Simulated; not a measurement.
Calculated 17O NMR of the central transition for Li2CO3

Cell: a COD entry, ions relaxed with PBE at fixed cell.

```yaml
crystal:
  lattice:
    - [4.17965, -2.48625, 0.00000]
    - [4.17965, 2.48625, 0.00000]
    - [-2.60250, 0.00000, 5.62459]
  atoms:
    - { symbol: Li, position: [0.75041, 0.64484, 0.33578] }
    - { symbol: Li, position: [0.35516, 0.24959, 0.16422] }
    - { symbol: Li, position: [0.24959, 0.35516, 0.66422] }
    - { symbol: Li, position: [0.64484, 0.75041, 0.83578] }
    - { symbol: C, position: [0.93295, 0.06705, 0.75000] }
    - { symbol: C, position: [0.06705, 0.93295, 0.25000] }
    - { symbol: O, position: [0.67558, 0.32442, 0.75000] }
    - { symbol: O, position: [0.32442, 0.67558, 0.25000] }
    - { symbol: O, position: [0.21163, 0.08328, 0.81273] }
    - { symbol: O, position: [0.91672, 0.78837, 0.68727] }
    - { symbol: O, position: [0.78837, 0.91672, 0.18727] }
    - { symbol: O, position: [0.08328, 0.21163, 0.31273] }
```

Atoms are numbered from 1 in the order listed; like atoms form one site, named after its first atom.

Level of theory: DFT, r2SCAN, plane waves and PAW, scalar-relativistic, 500 eV cutoff, Γ-centred 5×5×4 k-points, Fermi–Dirac smearing 0.02 eV.

17O has I = 5/2 and Q = -25.58 mb (Pyykkö 2018); at 18.8 T its Larmor frequency is ν₀ = 108.6 MHz. Only the quadrupole interaction is simulated: positions count from each site's isotropic chemical shift, and J coupling is left out, as are shift anisotropy and dipolar coupling, which fast spinning averages.

Task: Simulate the second-order pattern (fast magic-angle spinning, Gaussian broadening 0.3 kHz) of site O9 (1 C at 1.30 Å, 3 Li at 1.94–2.01 Å; also 2 Li at 3.09–3.25 Å).

Result: The calculation gives C_Q = -8.01 MHz and η = 0.88, so ν_Q = 1.20 MHz and the centre of gravity lies at -41.0 ppm (-4.45 kHz).

```tsv
offset (kHz)	height
-10.48	0
-10.00	4
-9.52	12
-9.04	19
-8.57	20
-8.09	21
-7.61	23
-7.13	25
-6.65	27
-6.17	31
-5.69	48
-5.21	98
-4.73	100
-4.26	86
-3.78	61
-3.30	51
-2.82	44
-2.34	40
-1.86	36
-1.38	33
-0.90	31
-0.42	29
0.06	10
0.53	0
```

The largest force is 0.5 eV/Å, so the atoms aren't at the calculated equilibrium and relaxing them would move these values.

Cost: the run behind this (12 atoms in its input) took 14 s on one thread of Intel Xeon 6975P-C (Granite Rapids). Launch command: `dft run input.yaml --threads 1 --pin off --max-ram 2560MiB --backend cpu --events-out ev --progress --plain --runs-dir out`. The host was shared, so the time is rough. The program was a development build.
